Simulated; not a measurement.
An input:

```yaml
crystal:
  lattice:
    - [2.3920042625, 0.0, 0.0]
    - [-1.1960021312, 2.0715364573, 0.0]
    - [0.0, 0.0, 3.8480171417]
  atoms:
    - { symbol: Co, position: [0.3333333333, 0.6666666667, 0.25] }
    - { symbol: Co, position: [0.6666666667, 0.3333333333, 0.75] }
hamiltonian:
  xc: blyp
  pseudopotentials:
    kind: paw
    paw:
      Co: "pseudopotentials/Co.paw"
basis:
  ecutwfc: 420
  fft_grid_basis: typed
kpoints:
  mp_grid: { grid: [24, 24, 13], shift: [0, 0, 0] }
magnetization:
  spin_polarized: false
scf:
  occupations: { method: fermi_dirac, width: 0.1 }
output:
  stress: true
```

Output

```
Engine: dft, x86_64-unknown-linux-gnu
Pseudopotentials: kind: paw
Pseudopotential: Co, paw, valence charge 17, recommended cutoff 420 eV (normal) 
Functional definition: BLYP
  parameter beta = 0.0042
  parameter a = 0.04918
  parameter b = 0.132
  parameter c = 0.2533
  parameter d = 0.349
  exchange = b88_x(beta = beta)
  correlation = lyp_c(a = a, b = b, c = c, d = d)
Crystal: 2 atoms, lattice volume = 19.067 Å³
Basis set: ecut = 420 eV, 373 PW (Γ), exchange–correlation on 32×32×54 points (8 copies of the dense FFT grid, shifted against one another)
Bands: 21, of which v1, the nominal top of the filled ones, is band 17 counted from 1 (16 counted from 0)
Symmetry: 24 space group operations
Space group: P63/mmc (ITA 194), of the structure as read, at distance tolerance 2.7e-5 Å
k-points: 427 of 7488
Non-local potential: Co, projectors of the file, l = 0: 3, l = 1: 2, l = 2: 3, l = 3: 1
PAW form: soft (Blöchl's): semilocal exchange-correlation on the pseudo side does not see the compensation charge
PAW frozen core: Co, regenerated for the run's functional, and the local potential with it (the file was generated under x = pbe(κ = 0.804, μ = 0.2195149727645171), c = pbe(β = 0.06672455060314922))
PAW one-centre angular grid: Co, 590 points (default); XC on 64 Gauss nodes
Initial density: superposition of atomic densities (neutral atoms: chi_scale 0, normalization atom), corrected by the library's trained network
Initial wavefunctions: pseudopotential atomic-orbital guess
Functional: x = b88, c = lyp
SCF iter   1: F=—  HF=-10267.906743 eV  |F-HF|=—  |Δ(HF+E_count)|=         —  Δρ=3.63e-2  dr2=1.46e-1  ethr=1.77e-3  ⟨swp⟩=4.4  Hψ=33109  notcnv=0
SCF iter   2: F=—  HF=-10267.888759 eV  |F-HF|=—  |Δ(HF+E_count)|=   1.80e-2  Δρ=1.68e-2  dr2=3.57e-2  ethr=4.31e-4  ⟨swp⟩=2.0  Hψ=13382  notcnv=0
SCF iter   3: F=—  HF=-10267.882739 eV  |F-HF|=—  |Δ(HF+E_count)|=   6.02e-3  Δρ=2.46e-3  dr2=7.61e-4  ethr=1.05e-4  ⟨swp⟩=2.2  Hψ=11691  notcnv=0
SCF iter   4: F=—  HF=-10267.882645 eV  |F-HF|=—  |Δ(HF+E_count)|=   9.36e-5  Δρ=4.44e-4  dr2=1.07e-5  ethr=2.24e-6  ⟨swp⟩=2.2  Hψ=13741  notcnv=0
SCF iter   5: F=—  HF=-10267.882664 eV  |F-HF|=—  |Δ(HF+E_count)|=   1.85e-5  Δρ=2.19e-4  dr2=2.06e-6  ethr=3.13e-8  ⟨swp⟩=2.0  Hψ=16357  notcnv=0
SCF iter   6: F=-10267.882663 eV  HF=-10267.882663 eV  |F-HF|=1.78e-8  |Δ(HF+E_count)|=   1.01e-6  Δρ=3.29e-5  dr2=7.02e-8  ethr=2.94e-10  ⟨swp⟩=3.9  Hψ=41089  notcnv=0
SCF 1 converged in 6 iterations: F = -10267.882663 eV  dr2 = 7.02e-8
SCF converged after 6 iterations
Free energy (F): -10267.882663 eV
Harris-Foulkes:  -10267.882663 eV  (|F-HF|=1.78e-8)
Internal energy: -10267.723183 eV  (E = F + TS)
E sigma→0 (E₀):  -10267.802923 eV
Entropy (-TS):   -0.159480 eV (-79.740 meV/atom)
Fermi energy:    22.276115 eV
--- Per-component energies (eV) ---
  E_band       = -372.728851
  E_kinetic    = 918.159186
  E_local      = -5299.308159  (includes V_loc(G=0)·N_el)
  E_nonlocal   = 906.756126
  E_hartree    = 2245.965847
  E_xc         = -317.848854
  E_vxc        = -409.074553  (∫ρ·V_xc dr)
  E_paw        = -3053.392668  (= ΣΔE_a)
  E_vpaw       = -981.171008  (= ΣTr[D̂ρ^β])
  E_aug_tail   = 0.000146  (compensation charges beyond the density's cutoff)
  E_ewald      = -5668.068989
  E_core_change = 0.014181  (= ΣΔE_core)
  E_smearing   = -0.159480  (= −TS)
  E_closure    = -0.000000  (closes the sum)
  Σ components = -10267.882663   (vs F -10267.882663, Δ=0.00e0)
--- Stress (GPa, compression-positive) ---
       37.454495       0.000000       0.000000
        0.000000      37.454495      -0.000000
        0.000000      -0.000000      38.552989
  P = ⅓ Tr σ = 37.8207 GPa (378.207 kbar)
```

Run time: a run of the BLYP equation of state behind this (2 atoms in its input) took 1.4 s of wall time on 4 threads (processor not recorded). The program was a development build.
